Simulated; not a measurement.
## Two states of MnVO2

```xyz
8
Lattice="1.5213 2.6350 0.0000 -1.5213 0.8783 5.3565 3.0426 -1.7566 5.3565" Properties=species:S:1:pos:R:3 pbc="T T T"
Mn    1.5213   -0.8783    2.6783
Mn    0.0000    1.7566    2.6783
O     0.0000    0.0000    1.7050
O     1.5213    0.8783    7.0615
O     1.5213   -0.8783    9.0081
O     1.5213    0.8783    3.6516
V     0.0000    0.0000    0.0000
V     1.5213    0.8783    5.3565
```

The numbers come from plane-wave PAW DFT: PBE, with U_eff = 1.87 eV on V d (atomic projectors), 420 eV, 6×4×4 Γ-centred k points, fermi-dirac occupations (width 0.1 eV). Nothing was relaxed.

State A: Mn1 down, Mn2 up, V7 up, V8 down (collinear spin). State B: Mn1 up, Mn2 down, V7 up, V8 down (collinear spin).

Which state is lower, and how do they differ?

State A is lower by 15.4 meV an atom at zero smearing.

```csv
state,free energy (meV/atom),largest moment in a small sphere (μB),net moment (μB/cell),gap on mesh (eV),pressure (GPa),largest force (eV/Å)
A,0.0,3.58,0.00,metal,39.5,2.67
B,15.4,3.59,0.00,metal,39.2,2.54
```

Origin: a known structure type with other elements, at an estimated volume, so it need not be a known compound. Caveats: another magnetic order, which this cell may not hold, can open a gap; the k mesh is coarse if the cell is a metal; atoms or cell far from equilibrium.

Timing: of two timed runs behind this (inputs of 8 atoms), the shorter took 2.9 min of wall time and the longer 4.4 min, on one thread (processor not recorded). The program was a development build.
